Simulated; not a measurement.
Theory: DFT PBE, scalar-relativistic, plane waves, PAW. All cells share a 420 eV cutoff and Γ-centred k meshes spaced at most about 0.3 Å⁻¹ (about 0.25 or finer for metals, 2π included). No spin polarisation.

Each guess is relaxed in cell and atoms at zero pressure, on a coarse mesh first where it starts far from rest and then on a converged one. The steps can't lower the symmetry of the start, but it can rise. Energies are static (0 K, no zero-point motion).

Two unrelaxed guesses for ZnCd5Te6:

A.

```
Zn Cd Te
1.0
     4.32003    0.00000    0.00000
     0.00000    4.32003    0.00000
     0.00000    0.00000   18.32834
Zn Cd Te
1 5 6
Direct
  0.50000 0.50000 0.00000
  0.00000 0.00000 0.83333
  0.00000 0.00000 0.16667
  0.50000 0.50000 0.33333
  0.00000 0.00000 0.50000
  0.50000 0.50000 0.66667
  0.50000 0.00000 0.08333
  0.00000 0.50000 0.25000
  0.50000 0.00000 0.41667
  0.00000 0.50000 0.58333
  0.50000 0.00000 0.75000
  0.00000 0.50000 0.91667
```

B.

```
Zn Cd Te
1.0
     4.32003    0.00000    0.00000
     0.00000    6.10945    0.00000
     0.00000    0.00000   12.96009
Zn Cd Te
1 5 6
Direct
  0.00000 0.00000 0.50000
  0.00000 0.00000 0.83333
  0.50000 0.50000 0.00000
  0.00000 0.00000 0.16667
  0.50000 0.50000 0.33333
  0.50000 0.50000 0.66667
  0.00000 0.50000 0.83333
  0.50000 0.00000 0.00000
  0.00000 0.50000 0.16667
  0.50000 0.00000 0.33333
  0.00000 0.50000 0.50000
  0.50000 0.00000 0.66667
```

**Question.** Which guess leads to the lower structure, and by how much?

**Answer.** A ends lower, by 202 meV/atom. A: P-4m2 at 28.5 Å³/atom → P-4m2 at 35.1 Å³/atom; B: Pmmm at 28.5 Å³/atom → Pmmm at 28.0 Å³/atom. Counting Te atoms around Cd and Zn (those within 1.25 times the shortest such distance or 1.15 times the sum of covalent radii, 1.27 where that leaves under three), the end of A has Zn 4, Cd 4 and the end of B has Zn 6, Cd 6. End of A. Conventional cell: a = 4.622 Å, c = 19.690 Å. Zn is surrounded by 4 Te at 2.72 Å; Cd on a site of symmetry 2mm has 4 Te at 2.86 Å; Te on its first site is surrounded by 2 Zn at 2.72 Å and 2 Cd at 2.86 Å; 4 more sites not described. End of B. Conventional cell: a = 4.265 Å, b = 6.102 Å, c = 12.899 Å. Around Zn lie 6 Te at 2.92–3.05 Å; Cd on a site of symmetry mm2 is surrounded by 6 Te at 3.05–3.10 Å; around Te on a site of symmetry mm2 lie 6 Cd at 3.03–3.05 Å; 5 more sites not described.

Ends held by symmetry can be saddle points. Spin–orbit coupling, which can matter for Te, is left out.
